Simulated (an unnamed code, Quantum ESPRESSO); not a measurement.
# Complex bands of LiBr, rock salt type, lattice constant set to 5.589 Å, part 2 of 4

Wanted: the complex band structure of LiBr, rock salt type, lattice constant set to 5.589 Å, as for a tunnel barrier.

Quantum ESPRESSO 7.5; plane-wave DFT, LDA, GBRV ultrasoft pseudopotentials; cross-check by the unnamed code with PAW datasets.

So far. Step 2 (Ground state): The run needed 8 iterations to bring the estimated error under 1e-09 Ry.

The structure was built from a prototype and need not be the compound's stable phase.

**3. Complex band structure**

Level of this step: complex band structure by pwcond; plane-wave DFT, LDA, GBRV ultrasoft pseudopotentials (Quantum ESPRESSO).

ikind = 0 solves one period of the crystal for all kz, real and complex, at each energy and k across. ewind and epsproj trim the two-dimensional plane-wave basis; nz1 sets the subslabs.

cbs.in reads:

```
&inputcond
  outdir = './out'
  prefixl = 'scf'
  band_file = 'cbs'
  ikind = 0
  ewind = 4.0
  epsproj = 1e-05
  nz1 = 7
  energy0 = 7.44
  denergy = -0.24
/
4
  0.00000000 0.00000000 1.00000000
  0.50000000 0.00000000 1.00000000
  0.50000000 0.50000000 1.00000000
  0.25000000 0.00000000 1.00000000
40
```

On the command line:

```
OMP_NUM_THREADS=1 mpirun -n 2 pwcond.x -in cbs.in > cbs.out
```

The log of the run:

```text
[banner, memory and clock lines left out]
Program PWCOND v.7.5 starts

          URL

     ./out/scf.save/

     IMPORTANT: XC functional enforced from input :
     Exchange-correlation= PZ
                           (   1   1   0   0   0   0   0)
     Any further DFT definition will be discarded
     Please, verify this is what you really want

     Reading collected, re-writing distributed wavefunctions

===== INPUT FILE containing the left lead =====

     GEOMETRY:

     lattice parameter (alat)  =       7.4682  a.u.
     the volume                =     589.0728 (a.u.)^3
     the cross section         =      55.7745 (a.u.)^2
     l of the unit cell        =       1.4142 (alat)
     number of atoms/cell      =            4
     number of atomic types    =            2

     crystal axes: (cart. coord. in units of alat)
               a(1) = (  1.0000  0.0000  0.0000 )
               a(2) = (  0.0000  1.0000  0.0000 )
               a(3) = (  0.0000  0.0000  1.4142 )

   Cartesian axes

     site n.     atom                  positions (alat units)
          1        Li     tau(  1)=(  0.0000  0.0000  1.4142  )
          2        Br     tau(  2)=(  0.5000  0.5000  1.4142  )
          3        Li     tau(  3)=(  0.5000  0.5000  0.7071  )
          4        Br     tau(  4)=(  0.0000  0.0000  0.7071  )

     nr1s                      =           32
     nr2s                      =           32
     nr3s                      =           45
     nr1sx                     =           32
     nr2sx                     =           32
     nr3sx                     =           45
     nr1                       =           36
     nr2                       =           36
     nr3                       =           48
     nr1x                      =           36
     nr2x                      =           36
     nr3x                      =           48

 _______________________________
  Radii of nonlocal spheres:

     type       ibeta     ang. mom.          radius (alat units)
       Li         1         0                    0.2700
       Li         2         0                    0.2700
       Li         3         0                    0.2700
       Li         4         1                    0.2700
       Li         5         1                    0.2700
       Br         1         0                    0.2693
       Br         2         0                    0.2693
       Br         3         1                    0.2693
       Br         4         1                    0.2693
       Br         5         2                    0.2693
       Br         6         2                    0.2693
----- General information -----

----- Complex band structure calculation -----

     nrx                       =           32
     nry                       =           32
     nz1                       =            7

     energy0               =         7.4E+00
     denergy               =        -2.4E-01
     nenergy               =         40
     ecut2d                =         4.0E+01
     ewind                 =         4.0E+00
     epsproj               =         1.0E-05

     number of k_|| points=    4
                       cryst. coord.
        k(    1) = (   0.0000000   0.0000000), wk =   0.2500000
        k(    2) = (   0.5000000   0.0000000), wk =   0.2500000
        k(    3) = (   0.5000000   0.5000000), wk =   0.2500000
        k(    4) = (   0.2500000   0.0000000), wk =   0.2500000
----- Information about left lead -----

     nocros                   =           27
     noins                    =           27
     norb                     =           81
     norbf                    =           81
     nrz                      =           45

      iorb      type   ibeta   ang. mom.   m       position (alat)
        1        1       1        0        1   taunew(   1)=(  0.0000  0.0000  0.0000)
        2        1       2        0        1   taunew(   2)=(  0.0000  0.0000  0.0000)
        3        1       3        0        1   taunew(   3)=(  0.0000  0.0000  0.0000)
        4        1       4        1        1   taunew(   4)=(  0.0000  0.0000  0.0000)
        5        1       4        1        2   taunew(   5)=(  0.0000  0.0000  0.0000)
        6        1       4        1        3   taunew(   6)=(  0.0000  0.0000  0.0000)
        7        1       5        1        1   taunew(   7)=(  0.0000  0.0000  0.0000)
        8        1       5        1        2   taunew(   8)=(  0.0000  0.0000  0.0000)
        9        1       5        1        3   taunew(   9)=(  0.0000  0.0000  0.0000)
       10        2       1        0        1   taunew(  10)=(  0.5000  0.5000  0.0000)
       11        2       2        0        1   taunew(  11)=(  0.5000  0.5000  0.0000)
       12        2       3        1        1   taunew(  12)=(  0.5000  0.5000  0.0000)
       13        2       3        1        2   taunew(  13)=(  0.5000  0.5000  0.0000)
       14        2       3        1        3   taunew(  14)=(  0.5000  0.5000  0.0000)
       15        2       4        1        1   taunew(  15)=(  0.5000  0.5000  0.0000)
       16        2       4        1        2   taunew(  16)=(  0.5000  0.5000  0.0000)
       17        2       4        1        3   taunew(  17)=(  0.5000  0.5000  0.0000)
       18        2       5        2        1   taunew(  18)=(  0.5000  0.5000  0.0000)
       19        2       5        2        2   taunew(  19)=(  0.5000  0.5000  0.0000)
       20        2       5        2        3   taunew(  20)=(  0.5000  0.5000  0.0000)
       21        2       5        2        4   taunew(  21)=(  0.5000  0.5000  0.0000)
       22        2       5        2        5   taunew(  22)=(  0.5000  0.5000  0.0000)
       23        2       6        2        1   taunew(  23)=(  0.5000  0.5000  0.0000)
       24        2       6        2        2   taunew(  24)=(  0.5000  0.5000  0.0000)
       25        2       6        2        3   taunew(  25)=(  0.5000  0.5000  0.0000)
       26        2       6        2        4   taunew(  26)=(  0.5000  0.5000  0.0000)
       27        2       6        2        5   taunew(  27)=(  0.5000  0.5000  0.0000)
       28        1       1        0        1   taunew(  28)=(  0.5000  0.5000  0.7071)
       29        1       2        0        1   taunew(  29)=(  0.5000  0.5000  0.7071)
       30        1       3        0        1   taunew(  30)=(  0.5000  0.5000  0.7071)
       31        1       4        1        1   taunew(  31)=(  0.5000  0.5000  0.7071)
       32        1       4        1        2   taunew(  32)=(  0.5000  0.5000  0.7071)
       33        1       4        1        3   taunew(  33)=(  0.5000  0.5000  0.7071)
       34        1       5        1        1   taunew(  34)=(  0.5000  0.5000  0.7071)
       35        1       5        1        2   taunew(  35)=(  0.5000  0.5000  0.7071)
       36        1       5        1        3   taunew(  36)=(  0.5000  0.5000  0.7071)
       37        2       1        0        1   taunew(  37)=(  0.0000  0.0000  0.7071)
       38        2       2        0        1   taunew(  38)=(  0.0000  0.0000  0.7071)
       39        2       3        1        1   taunew(  39)=(  0.0000  0.0000  0.7071)
       40        2       3        1        2   taunew(  40)=(  0.0000  0.0000  0.7071)
       41        2       3        1        3   taunew(  41)=(  0.0000  0.0000  0.7071)
       42        2       4        1        1   taunew(  42)=(  0.0000  0.0000  0.7071)
       43        2       4        1        2   taunew(  43)=(  0.0000  0.0000  0.7071)
       44        2       4        1        3   taunew(  44)=(  0.0000  0.0000  0.7071)
       45        2       5        2        1   taunew(  45)=(  0.0000  0.0000  0.7071)
       46        2       5        2        2   taunew(  46)=(  0.0000  0.0000  0.7071)
       47        2       5        2        3   taunew(  47)=(  0.0000  0.0000  0.7071)
       48        2       5        2        4   taunew(  48)=(  0.0000  0.0000  0.7071)
       49        2       5        2        5   taunew(  49)=(  0.0000  0.0000  0.7071)
       50        2       6        2        1   taunew(  50)=(  0.0000  0.0000  0.7071)
       51        2       6        2        2   taunew(  51)=(  0.0000  0.0000  0.7071)
       52        2       6        2        3   taunew(  52)=(  0.0000  0.0000  0.7071)
       53        2       6        2        4   taunew(  53)=(  0.0000  0.0000  0.7071)
       54        2       6        2        5   taunew(  54)=(  0.0000  0.0000  0.7071)
       55        1       1        0        1   taunew(  55)=(  0.0000  0.0000  1.4142)
       56        1       2        0        1   taunew(  56)=(  0.0000  0.0000  1.4142)
       57        1       3        0        1   taunew(  57)=(  0.0000  0.0000  1.4142)
       58        1       4        1        1   taunew(  58)=(  0.0000  0.0000  1.4142)
       59        1       4        1        2   taunew(  59)=(  0.0000  0.0000  1.4142)
       60        1       4        1        3   taunew(  60)=(  0.0000  0.0000  1.4142)
       61        1       5        1        1   taunew(  61)=(  0.0000  0.0000  1.4142)
       62        1       5        1        2   taunew(  62)=(  0.0000  0.0000  1.4142)
       63        1       5        1        3   taunew(  63)=(  0.0000  0.0000  1.4142)
       64        2       1        0        1   taunew(  64)=(  0.5000  0.5000  1.4142)
       65        2       2        0        1   taunew(  65)=(  0.5000  0.5000  1.4142)
       66        2       3        1        1   taunew(  66)=(  0.5000  0.5000  1.4142)
       67        2       3        1        2   taunew(  67)=(  0.5000  0.5000  1.4142)
       68        2       3        1        3   taunew(  68)=(  0.5000  0.5000  1.4142)
       69        2       4        1        1   taunew(  69)=(  0.5000  0.5000  1.4142)
       70        2       4        1        2   taunew(  70)=(  0.5000  0.5000  1.4142)
       71        2       4        1        3   taunew(  71)=(  0.5000  0.5000  1.4142)
       72        2       5        2        1   taunew(  72)=(  0.5000  0.5000  1.4142)
       73        2       5        2        2   taunew(  73)=(  0.5000  0.5000  1.4142)
       74        2       5        2        3   taunew(  74)=(  0.5000  0.5000  1.4142)
       75        2       5        2        4   taunew(  75)=(  0.5000  0.5000  1.4142)
       76        2       5        2        5   taunew(  76)=(  0.5000  0.5000  1.4142)
       77        2       6        2        1   taunew(  77)=(  0.5000  0.5000  1.4142)
       78        2       6        2        2   taunew(  78)=(  0.5000  0.5000  1.4142)
       79        2       6        2        3   taunew(  79)=(  0.5000  0.5000  1.4142)
       80        2       6        2        4   taunew(  80)=(  0.5000  0.5000  1.4142)
       81        2       6        2        5   taunew(  81)=(  0.5000  0.5000  1.4142)
 ngper, shell number =          177          27
 ngper, n2d =          177         104
---  E-Ef =    7.4400000  k =    0.0000000   0.0000000
---  ie =          1  ik =          1
 Nchannels of the left tip =            1
 Right moving states:
   k1(2pi/a)   k2(2pi/a)   E-Ef (eV)
   0.3231510  -0.0000000   7.4400000
 Left moving states:
   k1(2pi/a)   k2(2pi/a)   E-Ef (eV)
  -0.3231510  -0.0000000   7.4400000

---  E-Ef =    7.2000000  k =    0.0000000   0.0000000
---  ie =          2  ik =          1
 Nchannels of the left tip =            1
 Right moving states:
   k1(2pi/a)   k2(2pi/a)   E-Ef (eV)
   0.2249195  -0.0000000   7.2000000
 Left moving states:
   k1(2pi/a)   k2(2pi/a)   E-Ef (eV)
  -0.2249195  -0.0000000   7.2000000
[... further energies and points left out ...]
---  E-Ef =   -1.6800000  k =    0.2500000   0.0000000
---  ie =         39  ik =          4
 Nchannels of the left tip =            2
 Right moving states:
   k1(2pi/a)   k2(2pi/a)   E-Ef (eV)
   0.0872696  -0.0000000  -1.6800000
  -0.2751448   0.0000000  -1.6800000
 Left moving states:
   k1(2pi/a)   k2(2pi/a)   E-Ef (eV)
  -0.0872696  -0.0000000  -1.6800000
   0.2751448   0.0000000  -1.6800000

---  E-Ef =   -1.9200000  k =    0.2500000   0.0000000
---  ie =         40  ik =          4
 Nchannels of the left tip =            1
 Right moving states:
   k1(2pi/a)   k2(2pi/a)   E-Ef (eV)
  -0.3715977   0.0000000  -1.9200000
 Left moving states:
   k1(2pi/a)   k2(2pi/a)   E-Ef (eV)
   0.3715977   0.0000000  -1.9200000

Note: The following floating-point exceptions are signalling: IEEE_INVALID_FLAG IEEE_UNDERFLOW_FLAG IEEE_DENORMAL
Note: The following floating-point exceptions are signalling: IEEE_INVALID_FLAG IEEE_UNDERFLOW_FLAG IEEE_DENORMAL
```

Numbers from this step:

| Quantity | Value |
| --- | --- |
| peak of the smallest κ at the zone centre | 0.342 Å⁻¹ |
| energy of the peak at the zone centre | 1.92 eV |
| peak of the smallest κ at (1/2, 0) | 0.376 Å⁻¹ |
| peak of the smallest κ at (1/2, 1/2) | 0.519 Å⁻¹ |
| peak of the smallest κ at (1/4, 0) | 0.427 Å⁻¹ |

K across = (0, 0) in the cell's reciprocal vectors; values within 0.0025 1/Å of each other count once, columns are sorted by size at each energy, a dash where no further value was kept. Im kz of the slowest decaying states against energy, zero at the highest filled level of the SCF mesh:

```csv
energy (eV),decay 1 (Å⁻¹),decay 2 (Å⁻¹),decay 3 (Å⁻¹)
-1.92,0.639,1.40,1.55
-1.44,0.434,1.37,1.51
-0.96,1.34,1.47,1.69
-0.48,1.30,1.42,1.65
-0.24,1.29,1.40,1.63
0.00,0.031,0.05,1.27
0.24,0.171,0.3,1.25
0.72,0.269,0.475,1.22
1.20,0.317,0.571,1.19
1.68,0.339,0.633,1.15
2.16,0.342,0.677,1.12
2.64,0.329,0.71,1.08
2.88,0.317,0.722,1.06
3.36,0.279,0.743,0.995
3.84,0.218,0.759,0.871
4.32,0.101,0.717,0.771
4.80,0.584,0.774,0.783
5.28,0.441,0.684,0.798
5.76,0.248,0.58,0.838
6.00,0.52,0.86,1.23
6.48,0.371,0.82,1.23
6.96,0.06,0.08,0.776
7.44,0.101,0.728,1.23
```

K across = (0, 0) in the cell's reciprocal vectors. Re kz of states that move upwards against energy, zero at the highest filled level of the SCF mesh:

```csv
energy (eV),channel 1 (Å⁻¹),channel 2 (Å⁻¹),channel 3 (Å⁻¹)
-1.92,0.453,-,-
-1.68,0.523,-,-
-1.20,-0.469,-,-
-0.96,-0.404,0.260,0.260
-0.72,-0.336,0.468,0.468
-0.24,-0.324,-0.324,-0.178
0.00,-,-,-
0.24,-,-,-
0.72,-,-,-
0.96,-,-,-
1.20,-,-,-
1.68,-,-,-
1.92,-,-,-
2.16,-,-,-
2.64,-,-,-
2.88,-,-,-
3.36,-,-,-
3.60,-,-,-
3.84,-,-,-
4.32,-,-,-
4.56,0.105,-,-
4.80,0.184,-,-
5.28,0.291,-,-
5.52,0.336,-,-
5.76,0.378,-,-
6.24,0.260,0.460,-
6.48,0.368,0.505,-
6.72,-0.554,0.475,-
7.20,0.253,-,-
7.44,0.363,-,-
```

K across = (1/2, 0) in the cell's reciprocal vectors; values within 0.0025 1/Å of each other count once, columns are sorted by size at each energy, a dash where no further value was kept. Table of Im kz of the slowest decaying states by energy, zero at the highest filled level of the SCF mesh:

```
energy (eV)  decay 1 (Å⁻¹)  decay 2 (Å⁻¹)  decay 3 (Å⁻¹)
      -1.92          0.099           1.12           1.40
      -1.44           0.05           1.02           1.38
      -0.96          0.895           1.35           2.07
      -0.48           0.65           1.33           2.04
      -0.24          0.035            0.2              -
       0.00          0.174          0.646           1.30
       0.24          0.234          0.744           1.28
       0.72          0.305          0.826           1.26
       1.20          0.345          0.857           1.23
       1.68          0.367          0.867           1.20
       2.16          0.376          0.864           1.17
       2.64          0.374          0.852           1.13
       2.88           0.37          0.843           1.12
       3.36          0.354          0.821           1.08
       3.84          0.326          0.794           1.04
       4.32          0.283          0.761           1.01
       4.80          0.216          0.722          0.968
       5.28          0.059          0.677          0.927
       5.76          0.625          0.882           1.57
       6.00          0.595          0.858           1.54
       6.48          0.527          0.803           1.50
       6.96          0.183          0.441          0.734
       7.44          0.312          0.319          0.604
```

K across = (1/2, 1/2) in the cell's reciprocal vectors; values within 0.0025 1/Å of each other count once, columns are sorted by size at each energy, a dash where no further value was kept. Table of Im kz of the slowest decaying states by energy, zero at the highest filled level of the SCF mesh:

```
energy (eV)  decay 1 (Å⁻¹)  decay 2 (Å⁻¹)  decay 3 (Å⁻¹)
      -1.92           1.13           1.53              -
      -1.68           1.19           1.39           1.90
      -1.44           1.23           1.88              -
      -1.20           1.02           1.21           1.87
      -0.96          0.158          0.779           1.43
      -0.72          0.264          0.873           1.50
      -0.48          0.329          0.891           1.55
      -0.24          0.375          0.892           1.58
       0.00           0.41          0.886            1.6
       0.24          0.437          0.876           1.61
       0.72          0.477           0.85           1.64
       0.96           0.49          0.835           1.64
       1.20          0.501          0.818           1.64
       1.44          0.509          0.801           1.65
       1.68          0.514          0.782           1.65
       1.92          0.518          0.763           1.63
       2.16          0.519          0.742           1.61
       2.40          0.519          0.721           1.59
       2.64          0.517          0.698           1.57
       2.88          0.514          0.675           1.55
       3.12          0.509           0.65           1.53
       3.36          0.503          0.624           1.50
       3.60          0.495          0.596           1.48
       3.84          0.485          0.567           1.46
       4.08          0.474          0.536           1.44
       4.32          0.461          0.502           1.42
       4.56          0.447          0.466           1.39
       4.80          0.426          0.431           1.37
       5.28          0.331          0.391           1.32
       5.52           0.27          0.368           1.29
       5.76          0.189          0.341           1.27
       6.00          0.309           1.24           1.54
       6.24          0.272           1.21           1.53
       6.48          0.226           1.19           1.51
       6.72          0.164           1.16           1.50
       6.96          0.038           1.13           1.49
       7.20           1.10           1.48           1.80
       7.44           1.07           1.47           1.78
```

K across = (1/4, 0) in the cell's reciprocal vectors; values within 0.0025 1/Å of each other count once, columns are sorted by size at each energy, a dash where no further value was kept. Im kz of the slowest decaying states against energy, zero at the highest filled level of the SCF mesh:

```csv
energy (eV),decay 1 (Å⁻¹),decay 2 (Å⁻¹),decay 3 (Å⁻¹)
-1.92,0.132,0.768,1.41
-1.44,0.604,1.38,1.47
-0.96,0.098,0.311,1.36
-0.48,0.087,1.33,1.37
-0.24,1.32,1.34,1.60
0.00,0.078,0.146,1.30
0.24,0.235,0.368,1.28
0.72,0.327,0.585,1.21
1.20,0.378,0.722,1.13
1.68,0.408,0.864,1.01
2.16,0.423,0.933,1.17
2.64,0.427,0.922,1.14
2.88,0.425,0.915,1.12
3.36,0.414,0.895,1.09
3.84,0.393,0.871,1.05
4.32,0.359,0.842,1.03
4.80,0.305,0.809,0.857
5.28,0.207,0.674,0.771
5.76,0.186,0.5,0.728
6.00,0.252,0.397,0.704
6.48,0.302,0.653,0.911
6.96,0.148,0.315,0.593
7.44,0.115,0.308,0.523
```

(Part 2 of 4 ends here.)

[Logs are printed without paths, hosts, clocks, repeated set-up lines and the standing remarks that a program may print on its own settings, such as how far it seeks lower states.]

[Hosts, paths, dates, database ids (printed as entryN), source tags and the programs' standing remarks are cut or masked in the printed files.]

[Maps of the electrostatic potential energy from the unnamed code leave out the sawtooth potential of an applied field or a dipole correction, so their vacuum need not be flat; planar profiles and work functions include it.]
